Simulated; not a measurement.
Relaxed free-standing sheet of Sc2CO2 (a trial structure of the M2XT2 fcc type):

```
CELL_PARAMETERS angstrom
3.20769 0.00000 0.00000
-1.60385 2.77794 0.00000
0.00000 0.00000 34.00000
ATOMIC_POSITIONS crystal
Sc 0.33333 0.66667 0.54943
Sc 0.66667 0.33333 0.45057
C 0.00000 0.00000 0.50000
O 0.66667 0.33333 0.57177
O 0.33333 0.66667 0.42823
```

Theory: DFT PBE+D3(BJ), scalar-relativistic, plane waves, PAW. Settings: cutoff 420 eV, Γ-centred mesh 12×12×1 on the computed 5-atom cell, Gaussian smearing of 0.10 eV; no spin polarisation. The sheet is isolated along c (Coulomb cut-off).

```yaml
Band_gap_on_the_sampled_k_points: none (metal)
Work_function: 6.53 eV
Bader_charges_e: Sc1 1.89, Sc2 1.89, C3 -1.29, O4 -1.24, O5 -1.24
```

Cost: the PBE+D3(BJ) single point behind this (5 atoms in its input) took 78 s of wall time on one thread (processor not recorded). The program was a development build.
